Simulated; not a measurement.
# Formation energy of NbGa3

```yaml
crystal:
  lattice:
    - [-1.88669, 1.88669, 4.33868]
    - [1.88669, -1.88669, 4.33868]
    - [1.88669, 1.88669, -4.33868]
  atoms:
    - { symbol: Nb, position: [0.00000, 0.00000, 0.00000] }
    - { symbol: Ga, position: [0.50000, 0.50000, 0.00000] }
    - { symbol: Ga, position: [0.75000, 0.25000, 0.50000] }
    - { symbol: Ga, position: [0.25000, 0.75000, 0.50000] }
```

The cell comes from a relaxation on PAW files under the same functional, begun from a database entry that needn't be the ground state.

Level of theory: DFT with PBEsol, scalar-relativistic, in the program; a Γ-centred 13×13×13 k mesh, Fermi–Dirac smearing of 0.05 eV, no spin polarisation. LAPW: all electrons, basis error target 0.5 meV/atom; PAW: frozen-core files, cutoff 420 eV; crystal datasets: all electrons, by PAW datasets that the program makes for each cell.

The elements are taken as Ga alpha-Ga, Nb bcc, each relaxed on PAW files under the same functional and computed by the same method as the compound; zero-point and thermal terms are left out.

The PAW files were made under PBE.

Q: What is the formation energy by LAPW, and how far do the other methods lie from it?

A: -0.364 eV/atom; PAW -0.7 meV/atom; crystal datasets +0.1 meV/atom. The compound is bound against these elements; other compounds of the system weren't compared.

Q: Give the LAPW value for one formula unit in kJ/mol.

A: -0.364 eV/atom × 4 atoms × 96.485 kJ/(mol·eV) = -140.5 kJ/mol, at zero temperature and without zero-point motion.

Time and hardware: 3 timed runs behind this (inputs of 4 atoms) needed 29 s to 5.3 min of wall time each, on one thread of Arm Neoverse V1. Launch command: `dft run input.yaml --threads 1 --pin off --max-ram 3072MiB --backend cpu --events-out ev --progress --plain --runs-dir out`. The hosts were shared, and the program was a development build.
